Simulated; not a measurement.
**What settings do to one calculation: Cd started on a Ga site in spinel MgGa2O4, 14 atoms, charge 0**

unnamed code (PAW, plane waves), atoms fixed. The base input:

```yaml
crystal:
  lattice:
    - [0.000000, 4.179984, 4.179984]
    - [4.179984, 0.000000, 4.179984]
    - [4.179984, 4.179984, 0.000000]
  atoms:
    - { symbol: Mg, position: [0.122043, 0.138401, 0.111609] }
    - { symbol: Mg, position: [0.862310, 0.862135, 0.900056] }
    - { symbol: Cd, position: [0.507958, 0.524498, 0.475403], spin: 0.143 }
    - { symbol: Ga, position: [0.482106, 0.502647, 0.999993] }
    - { symbol: Ga, position: [0.485830, 0.999677, 0.496267] }
    - { symbol: Ga, position: [0.965907, 0.513880, 0.475671] }
    - { symbol: O, position: [0.250028, 0.247156, 0.252385] }
    - { symbol: O, position: [0.256441, 0.256859, 0.684338], spin: 0.143 }
    - { symbol: O, position: [0.261249, 0.686009, 0.271887], spin: 0.143 }
    - { symbol: O, position: [0.724969, 0.285315, 0.239282], spin: 0.143 }
    - { symbol: O, position: [0.759483, 0.746134, 0.270732], spin: 0.143 }
    - { symbol: O, position: [0.734607, 0.745431, 0.739738] }
    - { symbol: O, position: [0.740863, 0.323153, 0.723408], spin: 0.143 }
    - { symbol: O, position: [0.266775, 0.740617, 0.706055], spin: 0.143 }
kpoints:
  mp_grid: { grid: [2, 2, 2], shift: [0.5, 0.5, 0.5] }
hamiltonian:
  xc: pbesol
magnetization:
  spin_polarized: true
scf:
  occupations: { method: fermi_dirac, width: 0.01 }
output:
  forces: true
  eigenvalues: true
  stress: true
  populations: true
```

Command:

```sh
dft run in.yaml --threads 8 --pin off --max-ram 13300MiB --runs-dir r --events-out ev --progress --plain
```

It converged in 15 iterations and 1.9 s of wall time on a shared host; largest force component 6.11 eV/Å, pressure 22.11 GPa. The cutoff was the default, 420 eV. The base isn't a converged reference: it has few k points, and its atoms are unrelaxed. Each run below changes the keys shown and caps the iterations.

```csv
run,changed,ending,iterations,free energy less the base (meV per atom),rms change of forces (eV/Å),change of pressure (GPa),"wall time (s, shared host)"
1,"occupations methfessel_paxton, max_iter 80",converged,15,0.0,0.000,0.00,1.7 CPU
2,"xc_grid 2 (2 is the default), max_iter 100",converged,15,0.0,0.000,0.00,1.8 CPU
3,"ecutrho_ratio 6, max_iter 70",converged,15,0.0,0.000,0.00,1.7 CPU
4,"initial_magnetization 2, ecutwfc 240 eV, max_iter 90, k points the Γ point alone",converged,18,2386.9,0.666,9.86,1.2 CPU
5,"n_extra_bands 60, max_iter 6, k points a 2×2×2 mesh centred on Γ",not converged,–,–,–,–,–
6,"accuracy high, max_iter 100, total_charge 6",converged,41,other zero,2.161,14.58,3.2 CPU
7,"max_iter 4, dispersion d3bj, k points a 2×2×1 mesh centred on Γ",not converged,–,–,–,–,–
8,"ecutrho_ratio 3, mixing algorithm broyden, max_iter 80",converged,15,0.0,0.000,-0.01,1.6 CPU
```

«Other zero»: another functional, charge or dispersion term moves the zero of energy, so the difference says nothing of accuracy.

Which changes leave the result alone, and which of the same physical model moves the forces most?

The forces move by under 0.002 eV/Å in runs 1, 2, 3, 8. Run 4 (initial_magnetization 2, ecutwfc 240 eV, max_iter 90, k points the Γ point alone) moves them most among the runs with the same functional, charge and dispersion term, by 0.666 eV/Å.

Why did some runs give no result?

- run 5: did not converge after 6 iterations: dr2 = 2.02e-2 (threshold 1.00e-7), under the density mixer `msr1`, which `scf.mixing.algorithm: auto` chose by the deck's other keys (type `scf.mixing.algorithm: msr1` to keep it);
- run 7: did not converge after 4 iterations: dr2 = 6.28e-2 (threshold 1.00e-7), under the density mixer `msr1`, which `scf.mixing.algorithm: auto` chose by the deck's other keys (type `scf.mixing.algorithm: msr1` to keep it);

Hardware used for the timed runs behind this: 8 threads of Intel Xeon 6975P-C. The machines were shared with other jobs. The program was a development build.
